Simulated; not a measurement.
**A plane-wave run on BeNi**

input.yaml

```yaml
crystal:
  lattice:
    - [2.65925, 0.0, 0.0]
    - [0.0, 2.65925, 0.0]
    - [0.0, 0.0, 2.65925]
  atoms:
    - { symbol: Be, position: [0.0, 0.0, 0.0] }
    - { symbol: Ni, position: [0.5, 0.5, 0.5] }
  symmetry: { tolerance: 0.0003 }
kpoints:
  mp_grid: { grid: [13, 13, 13], shift: [0, 0, 0] }
  band_path:
    path:
      - [0.0, 0.0, 0.0]
      - [0.0, 0.5, 0.0]
      - [0.5, 0.5, 0.0]
      - [0.0, 0.0, 0.0]
      - [0.5, 0.5, 0.5]
      - [0.0, 0.5, 0.0]
      - [0.5, 0.5, 0.5]
      - [0.5, 0.5, 0.0]
    npoints: 8
magnetization:
  spin_polarized: false
scf:
  occupations: { method: fermi_dirac }
  lower_state_search: "off"
  max_iter: 200
hamiltonian:
  pseudopotentials: { kind: paw }
  xc: pbe
basis:
  ecutwfc: 420
  fft_grid_basis: typed
output:
  forces: true
  stress: true
  eigenvalues: true
  bader: true
  populations: true
  elf: true
  write_potential: true
  volumetric_format: npy
  dos:
    e_range: [-12, 8]
    de: 0.05
    projected: { site_lists: { Be: [Be], Ni: [Ni] } }
checkpoint:
  read: saved_state
```

The run starts from an earlier solution of this cell. 

Output (shortened):

```
SCF iter   1: F=—  Δρ=4.51e-3  dr2=2.11e-3
SCF iter   2: F=—  Δρ=1.20e-3  dr2=1.07e-4
SCF iter   3: F=—  Δρ=3.10e-4  dr2=6.07e-6
SCF iter   4: F=—  Δρ=2.86e-5  dr2=6.96e-8
SCF iter   5: F=-5933.4026 eV  Δρ=2.01e-6  dr2=4.25e-10
SCF iter   6: F=-5933.4026 eV  Δρ=4.50e-7  dr2=1.69e-11
Free energy (F): -5933.4026 eV
Harris-Foulkes:  -5933.4026 eV  (|F-HF|=2.27e-11)
Internal energy: -5933.3708 eV  (E = F + TS)
E sigma→0 (E₀):  -5933.3867 eV
Entropy (-TS):   -0.0318 eV (-15.914 meV/atom)
Fermi energy:    13.7996 eV
--- Per-component energies (eV) ---
  E_band       = -348.5146
  E_kinetic    = 303.4555
  E_local      = -4178.1776  (includes V_loc(G=0)·N_el)
  E_nonlocal   = 639.2795
  E_hartree    = 1772.5058
  E_xc         = -104.7980
  E_vxc        = -130.4703  (∫ρ·V_xc dr)
  E_paw        = -1689.6527  (= ΣΔE_a)
  E_vpaw       = -527.6143  (= ΣTr[D̂ρ^β])
  E_aug_tail   = 0.0005  (compensation charges beyond the density's cutoff)
  E_ewald      = -2675.9839
  E_smearing   = -0.0318  (= −TS)
--- Stress (GPa, compression-positive) ---
       -8.7942       0.0000       0.0000
        0.0000      -8.7942       0.0000
        0.0000       0.0000      -8.7942
  P = ⅓ Tr σ = -8.7942 GPa (-87.942 kbar)
--- Bader charges: 2 sites ---
  site symbol  charge [e]  shift [e]
     0     Be      1.3699     0.0002
     1     Ni     -1.3699     0.0002
```

Origin: a known structure type with other elements, at an estimated volume, so it need not be a known compound. Caveats: no spin polarisation, so a magnetic state may lie lower.

Time and hardware: the run behind this (2 atoms in its input) took 8.8 s of wall time on one thread (processor not recorded). The program was a development build.
